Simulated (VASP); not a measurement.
# ZrSe2 in VASP: a PBE single point

Aim: gap, levels, forces and stress of ZrSe2 in the CdI2 structure, under +5.0 % biaxial strain in x and y, free along z at fixed geometry. Runs: PBE. The results are then set beside those of the unnamed code for the same cell.

Code: VASP 6.6.1. PAW datasets, plane waves. (Simulation; spin polarisation is off.)

**1. The structure to begin with**

The cell comes from an earlier relaxation with r2SCAN+rVV10 in another program, then strained, with the atoms relaxed again.

The symmetry is P-3m1 (No. 164, trigonal); a = 3.978 Å, c = 6.026 Å in the conventional setting, 27.52 Å³ an atom. Near Zr stand 6 Se at 2.73 Å; near Se stand 3 Zr at 2.73 Å.

The structure in full:

```cif
data_structure
_symmetry_space_group_name_H-M 'P-3m1'
_symmetry_Int_Tables_number 164
_cell_length_a 3.9775
_cell_length_b 3.9775
_cell_length_c 6.0256
_cell_angle_alpha 90.000
_cell_angle_beta 90.000
_cell_angle_gamma 120.000
_cell_volume 82.56
loop_
_atom_site_label
_atom_site_type_symbol
_atom_site_symmetry_multiplicity
_atom_site_Wyckoff_symbol
_atom_site_fract_x
_atom_site_fract_y
_atom_site_fract_z
_atom_site_occupancy
Zr1 Zr 1 a 0.00000 0.00000 0.00000 1
Se1 Se 2 d 0.33333 0.66667 0.24558 1
```

**2. PBE at this geometry**

INCAR

```
ENCUT = 520.000000
SIGMA = 0.020000
EDIFF = 1.00e-07
GGA = PE
PREC = Accurate
IBRION = -1
ISIF = 2
ISMEAR = -1
NBANDS = 19
NELM = 120
NSW = 0
LASPH = .TRUE.
LCHARG = .TRUE.
LELF = .TRUE.
LWAVE = .FALSE.
LREAL = .FALSE.
```

KPOINTS

```
KPOINTS created by Atomic Simulation Environment
0
Gamma
12 12 4
0 0 0
```

KPOINTS_OPT

```
special points
7
Reciprocal
0.0000000000 0.0000000000 0.0000000000 1
0.5000000000 0.0000000000 0.0000000000 1
0.3333333333 0.3333333333 0.0000000000 1
0.0000000000 0.0000000000 0.5000000000 1
0.5000000000 0.0000000000 0.5000000000 1
0.3333333333 0.3333333333 0.5000000000 1
0.0000000000 0.5000000000 0.5000000000 1
```

POSCAR

```
Zr Se
 1.0000000000000000
     3.9775179710028081    0.0000000000000000    0.0000000000000000
    -1.9887589855014041    3.4446316068975680    0.0000000000000000
     0.0000000000000000    0.0000000000000000    6.0255613389000002
 Zr  Se
   1   2
Cartesian
 -0.0000000000000000  0.0000000000000000  0.0000000000000000
  0.0000000000000001  2.2964210712650450  1.4797757994487950
  1.9887589855014043  1.1482105356325225  4.5457855394512050
```

Potentials: the recommended PBE PAW datasets, 24 valence electrons in the neutral cell.

Launch:

```bash
$ mpirun -np 1 vasp_std
```

Printed to the terminal (iteration lines stand in OSZICAR):

```text
POSCAR found type information on POSCAR ZrSe
 POSCAR found :  2 types and       3 ions
 LDA part: xc-table for (Slater+PW92), standard interpolation
 POSCAR, INCAR and KPOINTS ok, starting setup
 FFT: planning ... GRIDC
 FFT: planning ... GRID_SOFT
 FFT: planning ... GRID
 WAVECAR not read
 entering main loop
 Start KPOINTS_OPT (optional k-point list driver)
k-point batch [1-7\7]
```

OSZICAR:

```text
N       E                     dE             d eps       ncg     rms          rms(c)
DAV:   1     0.164464548475E+03    0.16446E+03   -0.11447E+04  2622   0.114E+03
DAV:   2    -0.115291511926E+02   -0.17599E+03   -0.17213E+03  3355   0.263E+02
DAV:   3    -0.211543584371E+02   -0.96252E+01   -0.95753E+01  4197   0.560E+01
DAV:   4    -0.214059311059E+02   -0.25157E+00   -0.25094E+00  3699   0.748E+00
DAV:   5    -0.214104642271E+02   -0.45331E-02   -0.45308E-02  3738   0.910E-01    0.117E+01
DAV:   6    -0.194856454623E+02    0.19248E+01   -0.57677E+00  2770   0.128E+01    0.447E+00
DAV:   7    -0.194532876861E+02    0.32358E-01   -0.40737E-01  3274   0.346E+00    0.238E+00
DAV:   8    -0.194526092837E+02    0.67840E-03   -0.80857E-02  3164   0.163E+00    0.397E-01
DAV:   9    -0.194537506296E+02   -0.11413E-02   -0.10269E-02  3215   0.583E-01    0.234E-01
DAV:  10    -0.194540041216E+02   -0.25349E-03   -0.18131E-03  3147   0.270E-01    0.740E-02
DAV:  11    -0.194539959195E+02    0.82021E-05   -0.16655E-04  3195   0.738E-02    0.282E-02
DAV:  12    -0.194540023646E+02   -0.64451E-05   -0.36173E-05  2994   0.302E-02    0.931E-03
DAV:  13    -0.194540039745E+02   -0.16099E-05   -0.24672E-06  3379   0.916E-03    0.488E-03
DAV:  14    -0.194540045246E+02   -0.55005E-06   -0.13657E-06  3186   0.613E-03    0.132E-03
DAV:  15    -0.194540044819E+02    0.42642E-07   -0.31160E-08  1965   0.949E-04
   1 F= -.19454004E+02 E0= -.19454004E+02  d E =-.782552E-07
       N       E                     dE             ncg
DAV:   1     0.263004136405E+04   -0.49725E+04      266
DAV:   2     0.141622312667E+04   -0.12138E+04      346
DAV:   3     0.134786861486E+04   -0.68355E+02      382
DAV:   4     0.134498451418E+04   -0.28841E+01      371
DAV:   5     0.134492455333E+04   -0.59961E-01      368
DAV:   6     0.134492407056E+04   -0.48277E-03      331
DAV:   7     0.134492406497E+04   -0.55919E-05      382
DAV:   8     0.134492406490E+04   -0.68643E-07      331
```

The lines after F= are the extra pass for the points of KPOINTS_OPT, at fixed density; their E is not a total energy.

OUTCAR, selected sections:

```text
k-points           NKPTS =     69   k-points in BZ     NKDIM =     69   number of bands    NBANDS=     19

   NELECT =      24.0000    total number of electrons

   dimension x,y,z NGX =    30 NGY =   30 NGZ =   48
   dimension x,y,z NGXF=    60 NGYF=   60 NGZF=   96

  energy-cutoff  :      520.00
  volume of cell :       82.56
      direct lattice vectors                 reciprocal lattice vectors
     3.977517971  0.000000000  0.000000000     0.251413069  0.145153403  0.000000000
    -1.988758986  3.444631607  0.000000000     0.000000000  0.290306806  0.000000000
     0.000000000  0.000000000  6.025561339     0.000000000  0.000000000  0.165959642

 k-points in reciprocal lattice and weights: KPOINTS created by Atomic Simulation Env
   0.00000000  0.00000000  0.00000000       0.002
   0.08333333 -0.00000000  0.00000000       0.010
   0.16666667  0.00000000  0.00000000       0.010
   0.25000000  0.00000000  0.00000000       0.010
   0.33333333  0.00000000  0.00000000       0.010
   0.41666667  0.00000000  0.00000000       0.010
   0.50000000  0.00000000  0.00000000       0.005
   0.08333333  0.08333333  0.00000000       0.010
[... 61 more k-points ...]

 E-fermi :   4.1098

 k-point     1 :       0.0000    0.0000    0.0000
  band No.  band energies     occupation
      1     -46.0650      2.00000
      2     -24.0803      2.00000
      3     -23.9860      2.00000
      4     -23.9860      2.00000
      5      -9.2822      2.00000
      6      -8.0408      2.00000
      7      -0.6053      2.00000
      8       0.7816      2.00000
      9       0.7816      2.00000
     10       3.4156      2.00000
     11       3.4156      2.00000
     12       3.8955      1.99996
     13       4.6086      0.00000
     14       4.6086      0.00000
     15       5.4175      0.00000
     16       7.8723      0.00000
     17       7.8723      0.00000
     18       8.1137      0.00000
     19       8.4471      0.00000

 k-point     2 :       0.0833   -0.0000    0.0000
  band No.  band energies     occupation
      1     -46.0646      2.00000
      2     -24.0786      2.00000
      3     -23.9937      2.00000
      4     -23.9876      2.00000
      5      -9.2295      2.00000
      6      -8.0537      2.00000
      7      -0.5236      2.00000
      8       0.7387      2.00000
      9       0.8192      2.00000
     10       2.9060      2.00000
     11       3.1929      2.00000
     12       3.8586      1.99999
     13       4.7193      0.00000
     14       4.8412      0.00000
     15       5.5149      0.00000
     16       7.5322      0.00000
     17       7.8343      0.00000
     18       8.4501      0.00000
     19       9.0604      0.00000

 k-point     3 :       0.1667    0.0000    0.0000
  band No.  band energies     occupation
      1     -46.0635      2.00000
      2     -24.0741      2.00000
      3     -24.0145      2.00000
      4     -23.9921      2.00000
      5      -9.0812      2.00000
      6      -8.0892      2.00000
      7      -0.2901      2.00000
      8       0.6507      2.00000
      9       0.9200      2.00000
     10       1.9794      2.00000
     11       2.7990      2.00000
     12       3.6595      2.00000
     13       4.7249      0.00000
     14       5.2375      0.00000
     15       5.7110      0.00000
     16       7.3834      0.00000
     17       7.8018      0.00000
     18       9.2401      0.00000
     19       9.9916      0.00000

 k-point     4 :       0.2500    0.0000    0.0000
  band No.  band energies     occupation
      1     -46.0619      2.00000
      2     -24.0682      2.00000
      3     -24.0425      2.00000
      4     -23.9982      2.00000
      5      -8.8672      2.00000
      6      -8.1380      2.00000
      7       0.0332      2.00000
      8       0.5824      2.00000
      9       1.0482      2.00000
     10       1.1234      2.00000
     11       2.4532      2.00000
     12       3.2133      2.00000
     13       4.6319      0.00000
     14       5.5317      0.00000
     15       5.8989      0.00000
     16       7.5679      0.00000
     17       7.9028      0.00000
     18       9.9194      0.00000
     19      10.7127      0.00000

 k-point     5 :       0.3333    0.0000    0.0000
  band No.  band energies     occupation
      1     -46.0604      2.00000
      2     -24.0725      2.00000
      3     -24.0599      2.00000
      4     -24.0043      2.00000
      5      -8.6371      2.00000
      6      -8.1870      2.00000
      7      -0.0112      2.00000
      8       0.6769      2.00000
      9       0.8117      2.00000
     10       1.1522      2.00000
     11       2.2255      2.00000
     12       2.6282      2.00000
     13       4.5258      0.00000
     14       5.6781      0.00000
     15       6.0122      0.00000
     16       7.8233      0.00000
     17       8.1326      0.00000
     18      10.0195      0.00000
     19      10.8209      0.00000

 k-point     6 :       0.4167    0.0000    0.0000
  band No.  band energies     occupation
      1     -46.0592      2.00000
      2     -24.0920      2.00000
      3     -24.0562      2.00000
      4     -24.0087      2.00000
      5      -8.4563      2.00000
      6      -8.2227      2.00000
      7      -0.4276      2.00000
      8       0.9059      2.00000
      9       1.0742      2.00000
     10       1.1986      2.00000
     11       2.0608      2.00000
     12       2.1239      2.00000
     13       4.4467      0.00000
     14       5.7384      0.00000
     15       5.9627      0.00000
     16       8.0385      0.00000
     17       8.3554      0.00000
     18       9.8223      0.00000
     19      10.6206      0.00000

 k-point     7 :       0.5000    0.0000    0.0000
  band No.  band energies     occupation
      1     -46.0588      2.00000
      2     -24.0994      2.00000
      3     -24.0546      2.00000
      4     -24.0104      2.00000
      5      -8.3874      2.00000
      6      -8.2354      2.00000
      7      -0.5952      2.00000
      8       1.0170      2.00000
      9       1.2066      2.00000
     10       1.3151      2.00000
     11       1.7281      2.00000
     12       2.1013      2.00000
     13       4.4171      0.00000
     14       5.7560      0.00000
     15       5.8905      0.00000
     16       8.1743      0.00000
     17       8.4449      0.00000
     18       9.5991      0.00000
     19      10.6668      0.00000

 k-point     8 :       0.0833    0.0833    0.0000
  band No.  band energies     occupation
      1     -46.0638      2.00000
      2     -24.0755      2.00000
      3     -24.0075      2.00000
      4     -23.9911      2.00000
      5      -9.1289      2.00000
      6      -8.0779      2.00000
      7      -0.3651      2.00000
      8       0.6777      2.00000
      9       0.8819      2.00000
     10       2.2813      2.00000
     11       2.8254      2.00000
     12       3.7449      2.00000
     13       4.8706      0.00000
     14       5.0313      0.00000
     15       5.6688      0.00000
     16       7.4641      0.00000
     17       7.6329      0.00000
     18       9.1258      0.00000
     19       9.7314      0.00000

 k-point     9 :       0.1667    0.0833    0.0000
  band No.  band energies     occupation
      1     -46.0625      2.00000
      2     -24.0702      2.00000
      3     -24.0310      2.00000
      4     -23.9974      2.00000
      5      -8.9473      2.00000
      6      -8.1200      2.00000
      7      -0.0730      2.00000
      8       0.6112      2.00000
      9       0.9626      2.00000
     10       1.4794      2.00000
     11       2.4129      2.00000
     12       3.4269      2.00000
     13       4.8340      0.00000
     14       5.3733      0.00000
     15       5.8602      0.00000
     16       7.4089      0.00000
     17       7.7258      0.00000
     18      10.0219      0.00000
     19      10.5596      0.00000

 k-point    10 :       0.2500    0.0833    0.0000
  band No.  band energies     occupation
      1     -46.0609      2.00000
      2     -24.0651      2.00000
      3     -24.0568      2.00000
      4     -24.0047      2.00000
      5      -8.7235      2.00000
      6      -8.1688      2.00000
      7       0.1821      2.00000
      8       0.5830      2.00000
      9       0.7782      2.00000
     10       1.1449      2.00000
     11       2.1164      2.00000
     12       2.9301      2.00000
     13       4.7446      0.00000
     14       5.6110      0.00000
     15       5.9910      0.00000
     16       7.4382      0.00000
     17       8.0842      0.00000
     18      10.3899      0.00000
     19      11.0320      0.00000

[... the tables of k-points 11 to 69 left out ...]

  Total       -2.1304036     -2.1304036      0.9805888     -0.0000000      0.0000000      0.0000000
  in kB      -41.3447177    -41.3447177     19.0302750     -0.0000000      0.0000000      0.0000000
  external PRESSURE =     -21.2197201 kB  Pullay stress =       0.0000000 kB

 POSITION                                       TOTAL-FORCE (eV/Angst)
 -----------------------------------------------------------------------------------
      0.00000      0.00000      0.00000        -0.000000      0.000000      0.000000
      0.00000      2.29642      1.47978        -0.000000      0.000000      0.093340
      1.98876      1.14821      4.54579         0.000000     -0.000000     -0.093340
 -----------------------------------------------------------------------------------
    total drift:                               -0.000000     -0.000000     -0.000000

  FREE ENERGIE OF THE ION-ELECTRON SYSTEM (eV)
  ---------------------------------------------------
  free  energy   TOTEN  =       -19.4540044819 eV

  energy  without entropy=      -19.4540044037  energy(sigma->0) =      -19.45400444
```

Hardware: 1 MPI rank of Intel Xeon Platinum 8488C, shared host.

The levels at the points of KPOINTS_OPT are read from vasprun.xml.

Levels at the named points, in eV from the top of band v (v: the last filled band by count, c: the next):

| point | v−1 | v | c | c+1 |
| --- | --- | --- | --- | --- |
| Γ | -0.48 | 0.00 | 0.71 | 0.71 |
| M | -2.17 | -1.79 | 0.52 | 1.86 |
| K | -2.34 | -1.74 | 1.07 | 2.09 |
| A | -0.66 | -0.66 | 0.68 | 0.68 |
| L | -1.48 | -1.00 | 0.45 | 1.85 |
| H | -1.94 | -1.94 | 1.19 | 1.88 |

PBE gives an indirect gap of 0.45 eV, from Γ to L; the least direct gap is 0.71 eV. The pressure is -2.12 GPa, and the largest force is 0.093 eV/Å, on atom 2 (Se).

Density in a lattice plane of the grid's cell (edges 3.98 and 6.03 Å, at 0.000 of the third edge), which holds Zr.

Ten even steps from ' ' (0.01 e/Å³) to '@' (5.66 e/Å³):
```
%%##++::                  ::++##
++==::..                  ..::==
....                          ..
                                
                                
                                
                                
                                
                                
                                
                                
                                
                                
                                
                                
                                
....                          ..
++==::..                  ..::==
%%##++::                  ::++##
@@@@**--                  --**@@
```
Columns run along the first of these edges and rows up along the second, over one cell in 16 and 20 even steps from the bottom left corner. Atoms in the plane (fractional): Zr at (1.00, 0.00).

ELF in the same plane.

Values, 12 rows by 8 columns:
```
0.80 0.74 0.18 0.31 0.46 0.31 0.18 0.74
0.30 0.18 0.27 0.66 0.72 0.66 0.27 0.18
0.04 0.12 0.53 0.75 0.77 0.75 0.53 0.12
0.04 0.11 0.42 0.67 0.73 0.67 0.42 0.11
0.02 0.03 0.13 0.29 0.36 0.29 0.13 0.03
0.00 0.01 0.02 0.03 0.04 0.03 0.02 0.01
0.02 0.03 0.13 0.29 0.36 0.29 0.13 0.03
0.04 0.11 0.42 0.67 0.73 0.67 0.42 0.11
0.04 0.12 0.53 0.75 0.77 0.75 0.53 0.12
0.30 0.18 0.27 0.66 0.72 0.66 0.27 0.18
0.80 0.74 0.18 0.31 0.46 0.31 0.18 0.74
0.66 0.80 0.29 0.12 0.22 0.12 0.29 0.80
```
Columns run along the first of these edges and rows up along the second, over one cell in 8 and 12 even steps from the bottom left corner. Atoms in the plane (fractional): Zr at (1.00, 0.00).

Both are smooth fields of the valence electrons: close to the nuclei they are not physical.

Maxima of ELF outside the ion cores: 0.91 beside Se, off the lines to its neighbours, 0.8 Å from Se.

**3. Summary**

| level | gap (eV) | pressure (GPa) | largest force (eV/Å) | unnamed code: gap (eV) | unnamed code: pressure (GPa) | unnamed code: force (eV/Å) |
| --- | --- | --- | --- | --- | --- | --- |
| PBE | 0.45 | -2.12 | 0.093 | 0.45 | -2.20 | 0.080 |

What this shows: Forces up to 0.09 eV/Å (PBE) show atoms off their equilibrium places at that level. The two programs agree on the gap within 0.01 eV. Each program uses its own PAW datasets and cutoff. VASP's cell holds 24 valence electrons and the unnamed code's 44.

Time and hardware: the PBE single point behind this (3 atoms in its input) needed 2.6 min (wall time) on one MPI rank of Intel Xeon Platinum 8488C. The machine was shared with other jobs, which can slow a run.
